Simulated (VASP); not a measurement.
Runs of VASP 6.6.1 on GdS. The structure is cubic, space group F-43m (No. 216). Conventional cell: a = 6.092 Å, b = 6.092 Å, c = 6.092 Å, α = 90.00°, β = 90.00°, γ = 90.00°. Around Gd (site symmetry -43m) lie 4 S at 2.64 Å. S (site symmetry -43m) has 4 Gd at 2.64 Å as nearest neighbours. The cell comes from a database or a generator and needn't be the stable form of this composition.

```tsv
spin	U	fixed moment (μB)	gap on the mesh (eV)	pressure (GPa)	moment (μB)
collinear, random start	Gd f U = 2 eV	-	none	1.1	7.55
collinear, ferromagnetic start	Gd f U = 2 eV	2	-	(a)	2.00
collinear, ferromagnetic start	Gd f U = 3 eV	-	none	1.1	7.55
collinear, ferromagnetic start	Gd f U = 2 eV	-	none	1.2	7.55
```

Alike in all rows: task single point; level PBEsol+U; potentials or basis VASP PAW PBE potentials, release 64 (Gd, S); cell as given; k mesh 5 × 5 × 5; cutoff (eV) 520; smearing gaussian 0.05 eV.

Question: Fill in the values left out.

Answer: (a) 2.6.

Caveats: the PAW data sets were made with another functional, which shifts forces and pressure a little; spin-orbit coupling is left out, which moves the levels of the heavy elements; a cell with one magnetic atom can't hold antiferromagnetic order, which such compounds often take; the moment is held away from its start (some runs); the total moment is fixed, so each spin has its own Fermi level (some runs).

A k mesh can miss the band edges, and the runs leave out spin-orbit coupling on Gd.

A gap of «none» marks a metal or a gap under the smearing width.

Cost: 4 timed runs behind this (PBEsol+U single point; inputs of 2 atoms) took 49 to 80 s of wall time each, on one MPI rank of Intel Xeon Platinum 8488C (Sapphire Rapids). Launch command: `mpirun -np 1 vasp_std > vasp.out`. The hosts were shared with other jobs.
